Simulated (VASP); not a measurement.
# H₅O₂, free-energy profile by the blue-moon ensemble: which settings are enough?

H₅O₂, molecule in box, 7 atoms in the cell. PBE, blue-moon ensemble on a machine-learned force field; PAW potentials O, H (PBE set). VASP 6.6.1.

Wanted: highest less lowest point of the profile within 0.02 eV.

Temperature (K): 300; Force field (from an earlier run): trained on the fly.

Highest less lowest point of the profile: along H3 from O1 to O2 (difference of the two bonds).

The series start from Windows: 9; Time per window (ps): 3; Thermostat: Andersen; Time step (fs): 0.5. Each series keeps the choices made before it, and each single choice may use up half of a tolerance. Times cover all steps of a run.

## Windows

| Windows | Highest less lowest point of the profile (eV) | Time (s) |
|---|---|---|
| 5 | 0.170 | 22 |
| 7 | 0.163 | 30 |
| 9 | 0.167 | 47 |
| 13 | 0.168 | 55 |
| 19 | 0.164 | 80 |
| 25 (reference) | 0.165 | 134 |

## Time per window (ps)

| Time per window (ps) | Highest less lowest point of the profile (eV) | Time (s) |
|---|---|---|
| 0.5 | 0.160 | 19 |
| 1 | 0.166 | 22 |
| 3 | 0.170 | 22 |
| 8 | 0.167 | 90 |
| 20 (reference) | 0.163 | 294 |

## Thermostat

| Thermostat | Highest less lowest point of the profile (eV) | Time (s) |
|---|---|---|
| Andersen | 0.160 | 19 |
| Langevin | 0.164 | 14 |
| Nose-Hoover chain | 0.164 | 10 |
| CSVR | 0.168 | 11 |
| Nose-Hoover | 0.167 | 13 |

## Time step (fs)

| Time step (fs) | Highest less lowest point of the profile (eV) | Time (s) |
|---|---|---|
| 0.75 | 0.166 | 8.5 |
| 0.5 | 0.164 | 10 |
| 0.25 | 0.164 | 19 |
| 0.12 (reference) | 0.169 | 37 |

## Question

The rows run from the loosest to the tightest (no order: thermostat). For each series: choose the loosest value from which every tighter one stays within half of the tolerance; where there is no order, keep the first row unless others stay within half of the tolerance and take at least 30 % less time, and then take the fastest.

## Answer

- Windows: 5
- Time per window (ps): 0.5
- Thermostat: Nose-Hoover chain
- Time step (fs): 0.75

## All choices together

| Input | Highest less lowest point of the profile (eV) | Time (s) |
|---|---|---|
| five windows (naive) | 0.163 | 25 |
| chosen settings | 0.166 | 8.5 |
| reference settings throughout | 0.165 | 3326 |

The tolerance is met.

The naive input against the chosen one: POTIM 0.5 instead of 0.75; MDALGO 1 instead of 4; NHC_PERIOD left to the program instead of 160; NHC_NCHAINS left to the program instead of 3; NSW 6000 instead of 666; ML_OUTBLOCK 10 instead of 2; ANDERSEN_PROB 0.01 instead of the default.

## The input

INCAR.step1:
```
SYSTEM = H5O2
PREC = Normal
ENCUT = 400
ISYM = 0
ISMEAR = 0
SIGMA = 0.05
LWAVE = .FALSE.
LCHARG = .FALSE.
ML_LMLFF = .TRUE.
ML_MODE = run
NWRITE = 0
IBRION = 0
ISIF = 2
TEBEG = 300
POTIM = 0.75
RANDOM_SEED = 703248 0 0
MDALGO = 4
LBLUEOUT = .TRUE.
NHC_PERIOD = 160
NHC_NCHAINS = 3
NSW = 666
ML_OUTBLOCK = 2
```

INCAR.step2, as INCAR.step1 but for:
```
- RANDOM_SEED = 703248 0 0
+ RANDOM_SEED = 613088 0 0
```

INCAR.step3 to INCAR.step5 change the same tag again: RANDOM_SEED = 469190 0 0, 80176 0 0, 440330 0 0.

KPOINTS:
```
k-points
0
Gamma
  1 1 1
```

ICONST:
```
R 3 1 0
R 3 2 0
S 1.0 -1.0 0
```

POSCAR.step1:
```
H5O2
   1.00000000000000
     9.5000000000000000    0.0000000000000000    0.0000000000000000
     0.0000000000000000    8.5000000000000000    0.0000000000000000
     0.0000000000000000    0.0000000000000000    8.5000000000000000
  O               H
     2     5
Direct
  0.3765218844    0.5610195619    0.5351275936
  0.6231864219    0.4361184165    0.4584178795
  0.4709766842    0.4911151214    0.5164177760
  0.3771900430    0.6117784096    0.6299258440
  0.2992756908    0.4823857556    0.5429804516
  0.6467536791    0.5049796919    0.3683181544
  0.6836289021    0.4555334372    0.5456301654
```

POSCAR.step2:
```
H5O2
   1.00000000000000
     9.5000000000000000    0.0000000000000000    0.0000000000000000
     0.0000000000000000    8.5000000000000000    0.0000000000000000
     0.0000000000000000    0.0000000000000000    8.5000000000000000
  O               H
     2     5
Direct
  0.3908128700    0.5668884200    0.4635067900
  0.6108771000    0.4405260900    0.5371795200
  0.4862656200    0.5082916200    0.5042281200
  0.3522684100    0.5262241100    0.3684963700
  0.3074550700    0.5633695400    0.5225566200
  0.6260306700    0.3832209000    0.6385132400
  0.6740986100    0.4002617600    0.4552246600
```

POSCAR.step3:
```
H5O2
   1.00000000000000
     9.5000000000000000    0.0000000000000000    0.0000000000000000
     0.0000000000000000    8.5000000000000000    0.0000000000000000
     0.0000000000000000    0.0000000000000000    8.5000000000000000
  O               H
     2     5
Direct
  0.3895699200    0.5512077200    0.5253380800
  0.6087594500    0.4471753300    0.4695512200
  0.5024174500    0.5082802100    0.4964664300
  0.3267224700    0.6076834300    0.4484335700
  0.3751945400    0.6011468100    0.6273948100
  0.6920739800    0.4836718100    0.5234154100
  0.6034794800    0.3250889500    0.4860610700
```

POSCAR.step4:
```
H5O2
   1.00000000000000
     9.5000000000000000    0.0000000000000000    0.0000000000000000
     0.0000000000000000    8.5000000000000000    0.0000000000000000
     0.0000000000000000    0.0000000000000000    8.5000000000000000
  O               H
     2     5
Direct
  0.4051825900    0.5680665300    0.4302188000
  0.5996556100    0.4337228300    0.5680963300
  0.5178495600    0.5000849200    0.5028307100
  0.3124920900    0.5593081400    0.4805267700
  0.3989751300    0.6694208700    0.3728721000
  0.5566582500    0.4061050500    0.6657769800
  0.6097715900    0.3364512600    0.5049513100
```

POSCAR.step5:
```
H5O2
   1.00000000000000
     9.5000000000000000    0.0000000000000000    0.0000000000000000
     0.0000000000000000    8.5000000000000000    0.0000000000000000
     0.0000000000000000    0.0000000000000000    8.5000000000000000
  O               H
     2     5
Direct
  0.3993767100    0.5597126000    0.4088027700
  0.5985942500    0.4401740700    0.5896337800
  0.5277676600    0.4922927500    0.5063633200
  0.3172421100    0.5995154700    0.4611511700
  0.4213591000    0.6267896500    0.3174507800
  0.6814047800    0.3844802100    0.5485380900
  0.5578489400    0.3987353300    0.6915118400
```

Commands (each step's output is kept before the next begins):
```
cat potpaw_PBE.64/O/POTCAR potpaw_PBE.64/H/POTCAR > POTCAR
cp ../ML_FF ML_FF
# POSCAR: frame 0 of ../XDATCAR.path
cp INCAR.step1 INCAR
cp POSCAR.step1 POSCAR
mpirun -np 4 vasp_gam > vasp.out
# POSCAR: frame 90 of ../XDATCAR.path
cp INCAR.step2 INCAR
cp POSCAR.step2 POSCAR
mpirun -np 4 vasp_gam > vasp.out
# POSCAR: frame 180 of ../XDATCAR.path
cp INCAR.step3 INCAR
cp POSCAR.step3 POSCAR
mpirun -np 4 vasp_gam > vasp.out
# POSCAR: frame 270 of ../XDATCAR.path
cp INCAR.step4 INCAR
cp POSCAR.step4 POSCAR
mpirun -np 4 vasp_gam > vasp.out
# POSCAR: frame 360 of ../XDATCAR.path
cp INCAR.step5 INCAR
cp POSCAR.step5 POSCAR
mpirun -np 4 vasp_gam > vasp.out
```

The naive input happens to agree within the tolerance here, in 25 s.

Limits: ML_FF is the force field of an earlier training run on this subject; XDATCAR.path is a slow pass along the coordinate on that force field; the nuclei move classically; forces come from a force field fitted to DFT on this subject alone; the cell's charge of +1 is balanced by a uniform background.

The chosen input took VASP 6.6.1 8.5 s on 4 cores (AMD EPYC 7R13 (Zen 3)), a shared host.
